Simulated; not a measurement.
## Structures of RbNb3: which is lowest?

Plane-wave DFT with scalar-relativistic PAW potentials, cutoff 420 eV, Γ-centred meshes chosen by cell and gap, Gaussian smearing with energies taken to zero width. Every cell was relaxed (cell and atoms) in a run of its own, within the symmetry of its start. Functional: PBE.

Relaxed structures (starts from databases or built by putting these elements on another compound's sites):
A. P6_3/mmc, 8 atoms in the computed cell, a = 4.981 Å, c = 8.114 Å; sites (symmetry × multiplicity) Rb -6m2 × 2, Nb -6m2 × 2 + 3m. × 4; start: built
B. Pm-3m, 4 atoms in the computed cell, a = 4.413 Å; sites (symmetry × multiplicity) Rb m-3m × 1, Nb 4/mm.m × 3; start: built
C. I4/mmm, 4 atoms in the computed cell, a = 4.833 Å, c = 7.298 Å; sites (symmetry × multiplicity) Rb 4/mmm × 2, Nb -4m2 × 4 + 4/mmm × 2; start: built

Q: Rank them by energy. Could pressure change the order?

A:
```tsv
structure	group	E − E(lowest) (meV/atom)	V (Å³/atom)	gap on mesh (eV)
C	I4/mmm	0.0	21.31	0.00
B	Pm-3m	163	21.48	0.00
A	P6_3/mmc	394	21.79	0.00
```

C is lowest, 163 meV/atom under B. The lowest is also the densest of these, so pressure wouldn't bring one of the others in at first order. Other structures may lie lower than all of these, and vibrations aren't counted.

Cost: 3 timed runs behind this (PBE cell relaxation; inputs of 4 to 8 atoms) took 27 s to 9.6 min of wall time each, on one thread of AMD EPYC 7R43 (Zen 3) or Intel Xeon 6975P-C (Granite Rapids). Launch command: `dft run input.yaml --threads 1 --pin off --max-ram 2560MiB --backend cpu --events-out ev --progress --plain --runs-dir out`. The hosts were shared with other jobs. The program was a development build.
